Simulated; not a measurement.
SrO, h-MgO type, relaxed with r2SCAN, was run under altered settings. All numbers are computed, without spin polarisation but where a row says otherwise.

```
CELL_PARAMETERS angstrom
4.27003 0.00000 0.00000
-2.13501 3.69795 0.00000
0.00000 0.00000 5.14446
ATOMIC_POSITIONS crystal
Sr 0.33333 0.66667 0.25000
Sr 0.66667 0.33333 0.75000
O 0.66667 0.33333 0.25000
O 0.33333 0.66667 0.75000
```

The base run's other keys:
```yaml
kpoints:
  mp_grid: { grid: [6, 6, 4] }
hamiltonian:
  xc: pbe
scf:
  occupations: { method: fixed }
  n_extra_bands: 5
```

It takes 6 iterations with 1583 plane waves at 420 eV and 21 k points, and leaves a mean stress of +1.25 GPa. The gap over this mesh is 2.657 eV.

Outcomes, with energy and stress as changes against the base:
```csv
setting,outcome,ΔF (meV/atom),Δ mean stress (GPa),gap on the mesh (eV),iterations
scf.occupations: methfessel_paxton 1.5,converged,+25,-0.32,2.647,7
scf.max_iter: 3,not converged,–,–,–,3
scf.n_extra_bands: 1,converged,0.0,0.00,2.658,7
basis.ecutwfc: 200,"converged, warned",+3382,+0.36,2.382,8
hamiltonian.pseudopotentials: ultrasoft,refused,–,–,–,–
scf.mixing.beta: -0.3,refused,–,–,–,–
scf.occupations: gaussian 0.001,converged,0.0,0.00,2.657,6
basis.ecutwfc: 500,converged,-2.8,+0.01,2.658,6
basis.ecutwfc: 350,"converged, warned",+43,-0.08,2.651,6
scf.mixing.beta: 1.9,refused,–,–,–,–
hamiltonian.xc: hse6,refused,–,–,–,–
hamiltonian.xc: scan,refused,–,–,–,–
```
A dash marks a value that wasn't obtained or can't be compared. Stress is positive in compression.

- scf.occupations: methfessel_paxton 1.5. The free energy moves by +25 meV an atom, the mean stress by -0.32 GPa and the gap on the mesh by -0.011 eV (to 2.647). The term −TS is +131 meV an atom, of a sign that arises since this scheme's broadening is partly negative. A width of 1.5 eV moves electrons across a gap of 2.66 eV: this is no longer the ground state.
- scf.max_iter: 3. The calculation stopped without meeting its thresholds. It stopped after 3 iterations; the base needs 6. Nothing that it printed is a property of the solid. Error: did not converge after 3 iterations: dr2 = 6.75e-5 (threshold 1.00e-7), under the density mixer `msr1`, which `scf.mixing.algorithm: auto` chose by the deck's other keys (type `scf.mixing.algorithm: msr1` to keep it) […]
- basis.ecutwfc: 200. 527 plane waves in place of 1583. The free energy moves by +3382 meV an atom, the mean stress by +0.36 GPa (single components by up to 2.0) and the gap on the mesh by -0.275 eV (to 2.382). The basis is too small: these are errors of the cutoff. Warned: cutoff below recommended.
- hamiltonian.pseudopotentials: ultrasoft. It is rejected at once. Error: YAML parse error: line 15 column 29: unknown variant `uspp`, expected one of nc, nc_fr, paw, paw_fr, all_electron
- scf.mixing.beta: -0.3. It is rejected at once. Error: invalid value for `scf.mixing.beta`: must be finite and in (0, 1]; got -0.3
- basis.ecutwfc: 500. 2077 plane waves in place of 1583. The free energy moves by -2.8 meV an atom, the mean stress by +0.01 GPa and the gap on the mesh by +0.001 eV (to 2.658). The base cutoff was converged to that degree.
- basis.ecutwfc: 350. 1215 plane waves in place of 1583. The free energy moves by +43 meV an atom, the mean stress by -0.08 GPa and the gap on the mesh by -0.006 eV (to 2.651). The basis is too small: these are errors of the cutoff. Warned: cutoff below recommended.
- scf.mixing.beta: 1.9. The input is refused before any iteration. Error: invalid value for `scf.mixing.beta`: must be finite and in (0, 1]; got 1.9
- hamiltonian.xc: hse6. The input is refused before any iteration. Error: YAML parse error: line 14 column 7: hamiltonian.xc: unknown variant `hse6`, expected one of […]
- hamiltonian.xc: scan. It is rejected at once. Error: YAML parse error: line 14 column 7: hamiltonian.xc: unknown variant `scan`, expected one of […]

Within 1 meV an atom, 0.1 GPa and 0.005 eV of the base stay: scf.n_extra_bands: 1; scf.occupations: gaussian 0.001.
